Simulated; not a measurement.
**NiAu, a known structure type with other elements, at an estimated volume**

```
CELL_PARAMETERS angstrom
6.19673 0.00000 0.00000
0.00000 3.22298 0.00000
-0.33549 0.00000 6.11549
ATOMIC_POSITIONS crystal
Ni 0.31800 0.25000 0.92110
Ni 0.68200 0.75000 0.07890
Au 0.47370 0.25000 0.30920
Au 0.52630 0.75000 0.69080
Au 0.00760 0.25000 0.18710
Au 0.99240 0.75000 0.81290
Ni 0.82150 0.25000 0.54920
Ni 0.17850 0.75000 0.45080
```

Method: r2SCAN, no spin polarisation; PAW, plane waves to 500 eV, 5×8×5 Γ-centred mesh, fermi-dirac occupations (width 0.1 eV), atoms fixed.

(1) What happens at the Fermi level?

(2) How is the charge shared?

(3) What do density and ELF say about some of the short contacts?

(4) What does the stress say?

Origin: a known structure type with other elements, at an estimated volume, so it need not be a known compound. Caveats: no spin polarisation, so a magnetic state may lie lower.

## Answers

(1) It is a metal, with about 12 states/eV a cell as the mean within 0.25 eV of the Fermi level, mostly Ni d (79 %) and Au d (14 %).

(2) Bader charges in e: Ni +0.35, Au -0.35. In the mean Ni gives up most and Au takes most.

(3) Au–Ni at 2.48 Å: least valence density 0.44 e/Å³ and ELF 0.26 there. Au–Au at 2.80 Å: least valence density 0.34 e/Å³ and ELF 0.22 there. Ni–Ni at 2.83 Å: least valence density 0.19 e/Å³ and ELF 0.23 there. Both are smooth PAW fields, read partly inside the augmentation spheres.

(4) The pressure is 0.7 GPa (compression positive), so with the atoms held at these fractions the cell would first expand. The principal stresses -1.8, -1.7, 5.5 GPa differ, so its shape would change too.

Run time: the run behind this (8 atoms in its input) took 3.9 min on one thread (processor not recorded). The program was a development build.
